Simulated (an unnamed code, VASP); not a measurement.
This is a calculation of CuO for the unnamed code.

File input.yaml:

```yaml
crystal:
  lattice:
    - [2.55255061, 0.0, 0.0]
    - [0.0, 2.55255061, 0.0]
    - [0.0, 0.0, 2.55255061]
  atoms:
    - { symbol: Cu, position: [0.012894, 0.002747, -0.003667] }
    - { symbol: O, position: [0.483761, 0.502269, 0.500364] }
kpoints:
  mp_grid: { grid: [10, 10, 10] }
scf:
  occupations: { method: fermi_dirac, width: 0.05 }
hamiltonian:
  xc: pbe
  pseudopotentials: { kind: all_electron, lapw: { basis_error: 0.001 } }
output:
  forces: true
  stress: true
  eigenvalues: true
  populations: true
```

Potentials or basis: all-electron LAPW, scalar-relativistic.

Command:

```console
$ dft run input.yaml --threads 1 --pin off --max-ram 3072MiB --backend cpu --events-out ev --progress --plain --runs-dir out
```

Q: Translate it to VASP 6.6.1. Potentials there: VASP PAW PBE potentials, release 64 (Cu, O).

A: As run (the cutoff follows the program's own potentials):

Contents of INCAR:

```
SYSTEM = CuO
  ALGO = Normal
  EDIFF = 1E-6
  ENCUT = 520
  GGA = PE
  ISIF = 2
  ISMEAR = -1
  LASPH = .True.
  LCHARG = .True.
  LELF = .True.
  LREAL = .False.
  LVHAR = .True.
  LWAVE = .False.
  NBANDS = 16
  NELM = 80
  PREC = Accurate
  SIGMA = 0.05
```

Contents of KPOINTS:

```
k-points
0
Gamma
  10 10 10
  0 0 0
```

The input POSCAR:

```
CuO
1.0
    2.5525506100      0.0000000000      0.0000000000
    0.0000000000      2.5525506100      0.0000000000
    0.0000000000      0.0000000000      2.5525506100
Cu O
1 1
Direct
    0.0128940000      0.0027470000     -0.0036670000
    0.4837610000      0.5022690000      0.5003640000
```

Potentials or basis: VASP PAW PBE potentials, release 64 (Cu, O).

Command:

```bash
$ cat potpaw_PBE.64/Cu/POTCAR potpaw_PBE.64/O/POTCAR > POTCAR
$ mpirun -np 1 vasp_std > vasp.out
```

Both were run:

|  | VASP | unnamed code | unnamed code less VASP |
| --- | --- | --- | --- |
| gap on the k mesh at the Fermi level (eV) | none | none | - |
| pressure (GPa) | 21.6 | 21.3 | -0.28 |
| largest component of the traceless stress (GPa) | 0.15 | 0.13 | -0.013 |
| rms of the force components (eV/Å) | 0.113 | 0.104 | -0.0092 |

Atom by atom the forces differ by 0.009 eV/Å (rms over components). A gap of «none» marks a metal or a gap that the smearing closes. The unnamed code ran all-electron here, so the differences hold the error of VASP's frozen core and of both bases.

Caveats: an odd number of electrons without spin polarisation forces a metal; a magnetic or distorted state may lie lower; the run has no spin polarisation; semilocal functionals often make such compounds metallic where correlation or magnetic order opens a gap, which also shifts bond lengths; so large a pressure means that the cell lies far from this level's equilibrium, or that cutoff or potentials fall short (VASP).

Run times:

- unnamed code: 71 s of wall time on 1 thread of an AMD EPYC 7R43 (Zen 3), started by `dft run input.yaml --threads 1 --pin off --max-ram 3072MiB --backend cpu --events-out ev --progress --plain --runs-dir out`.

Each time is that of a single run on a shared host, so it is rough. A time includes anything else that the run computed. The unnamed code was a development build. These times show the scale of the cost.
